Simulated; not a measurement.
An input (plane waves, PAW) for TiP (zincblende structure) that has something wrong with it:

```yaml
crystal:
  lattice:
    - [0.0, 2.7685930176, 2.7685930176]
    - [2.7685930176, 0.0, 2.7685930176]
    - [2.7685930176, 2.7685930176, 0.0]
  atoms:
    - { symbol: Ti, position: [0.0, 0.0, 0.0], spin: 2.0 }
    - { symbol: P, position: [0.25, 0.25, 0.25] }
basis:
  ecutwfc: 500
  ecutrho_ratio: 4
kpoints:
  mp_grid: { grid: [10, 10, 10] }
hamiltonian:
  xc: r2scan
scf:
  occupations: { method: gaussian, width: 0.05 }
  max_iter: 50
output:
  forces: true
  stress: true
```

Launched as:
```sh
dft run input.yaml --threads 2 --pin off --max-ram 2662MiB --backend cpu --events-out ev --progress --plain --runs-dir out
```

Q: What is wrong with it?

A: A moment without spin polarisation. Against the sound input: crystal.atoms[0].spin: 2.0 (the cap on iterations is only a precaution).

What the program printed:

```
Error: inconsistent input (magnetization.spin_polarized): false but per-atom `spin:`, `per_species`, `initial_magnetization`, `magnetic_field`, or `spin_locking` is set
```

The input was refused before any iteration. It ran for 0.02 s on 2 threads of Arm Neoverse V1, on a shared host, peak memory 0.03 GiB. The run before the change (r²SCAN, 500 eV, 10×10×10 mesh) gave:

```tsv
run	P (GPa)	gap on the mesh (eV)	cell moment (μB)	largest force component (eV/Å)
sound	0.0	metal	–	0.000
```

The start was a prototype's sites filled with these elements. The Crystallography Open Database lists the compound in space group P63/mmc, so this is a trial structure.

Of that run: The cell is a metal with an odd number of electrons, and spin polarisation wasn't tried.
